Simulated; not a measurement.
**Two states of VO2**

```
CELL_PARAMETERS angstrom
4.56208 0.00000 0.00000
0.00000 4.56208 0.00000
0.00000 0.00000 2.99889
ATOMIC_POSITIONS crystal
V 0.00000 0.00000 0.00000
V 0.50000 0.50000 0.50000
O 0.30400 0.30400 0.00000
O 0.69600 0.69600 0.00000
O 0.80400 0.19600 0.50000
O 0.19600 0.80400 0.50000
```

Single point with PBEsol, with U_eff = 6.55 eV on V d (all-electron-ortho-atomic projectors). Cutoff 420 eV, PAW datasets, 5×5×8 Γ-centred k mesh, gaussian filling (width 0.062 eV).

State A: V1 up, V2 down (collinear spin). State B: V1 up, V2 up (collinear spin).

Q: Compare the two self-consistent states.

A: State B is lower by 6.4 meV an atom at zero smearing.

| state | free energy (meV/atom) | largest moment in a small sphere (μB) | net moment (μB/cell) | gap on mesh (eV) | pressure (GPa) | largest force (eV/Å) |
| --- | --- | --- | --- | --- | --- | --- |
| A | 6.4 | 0.88 | 0.00 | 1.64 | -9.2 | 0.31 |
| B | 0.0 | 0.93 | 2.00 | 1.27 | -9.1 | 0.29 |

Origin: a known structure type with other elements, at an estimated volume, so it need not be a known compound. Caveats: an odd or shifted mesh can miss the band edges, so this level's true gap may be smaller.

Run times: of two timed runs behind this (inputs of 6 atoms), the shorter took 68 s of wall time and the longer 73 s, on one thread (processor not recorded). The program was a development build.
